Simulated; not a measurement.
Level of theory: DFT PBE, scalar-relativistic, plane waves, PAW. All cells share a 420 eV cutoff and Γ-centred k meshes spaced at most about 0.3 Å⁻¹ (about 0.25 or finer for metals, 2π included). No spin polarisation.

The zero of energy is the elements' standard structures at the same level; no fitted shifts are applied.

These are static total energies at zero pressure. Larger cells and other orderings weren't all tried, so the list isn't exhaustive. No dispersion correction is applied, so the spacing and binding between layers, chains or molecules are poorly described. Spin–orbit coupling, which can matter for Te, is left out. The reference form of Te is held partly by dispersion forces, which this level lacks.

A search for ZrInTe3 gave 6 distinct relaxed structures. Coordination counts Te atoms around In and Zr (those within 1.25 times the shortest such distance or 1.15 times the sum of covalent radii, 1.27 where that leaves under three; a plus sign parts nearer from farther groups; the shortest distance is added where it exceeds 1.18 times the sum of covalent radii). Cells relaxed within their symmetry can be saddle points.

Question: Which structure of ZrInTe3 came out lowest?

Answer: The one with space group R3m (No. 160), reached from: a cell proposed by chemical analogy. It has a = 4.195 Å, c = 33.784 Å, 34.3 Å³/atom, no gap on the mesh. Around Zr lie 6 Te at 2.93–2.96 Å; In has 4 Te at 2.84–2.92 Å; Te on its first site is surrounded by 3 In at 2.84 Å; Te on its second site has 1 In at 2.92 Å and 3 Zr at 2.96 Å; 1 more site not described. Its energy over the elements is −0.56 eV/atom. It lies below the elements, which doesn't yet make it stable against other compounds or structures. An observed structure of this formula, if there is one, may be missing.

```cif
data_structure
_symmetry_space_group_name_H-M 'R3m:H'
_symmetry_Int_Tables_number 160
_cell_length_a 4.1954
_cell_length_b 4.1954
_cell_length_c 33.7844
_cell_angle_alpha 90.000
_cell_angle_beta 90.000
_cell_angle_gamma 120.000
_cell_volume 514.99
loop_
_atom_site_label
_atom_site_type_symbol
_atom_site_symmetry_multiplicity
_atom_site_Wyckoff_symbol
_atom_site_fract_x
_atom_site_fract_y
_atom_site_fract_z
_atom_site_occupancy
Zr1 Zr 3 a 0.33333 0.66667 0.27787 1
In1 In 3 a 0.00000 0.00000 0.08163 1
Te1 Te 3 a 0.66667 0.33333 0.12546 1
Te2 Te 3 a 0.66667 0.33333 0.32846 1
Te3 Te 3 a 0.00000 0.00000 0.22891 1
```

Question: How much higher is the P4/mbm structure with 33.3 Å³/atom and coordination Zr 6, In 4+4 from 3.3 Å (reached from: NbAgO3 type (P4/mbm))?

Answer: 130 meV/atom. It has no gap on its mesh.

Question: How much higher is the R3m structure with 31.9 Å³/atom and coordination Zr 6, In 3+3 (reached from: a cell proposed by chemical analogy)?

Answer: 7 meV/atom. It has no gap on its mesh.

Some types were kept out of the candidates beforehand, so the set may lack a known form.
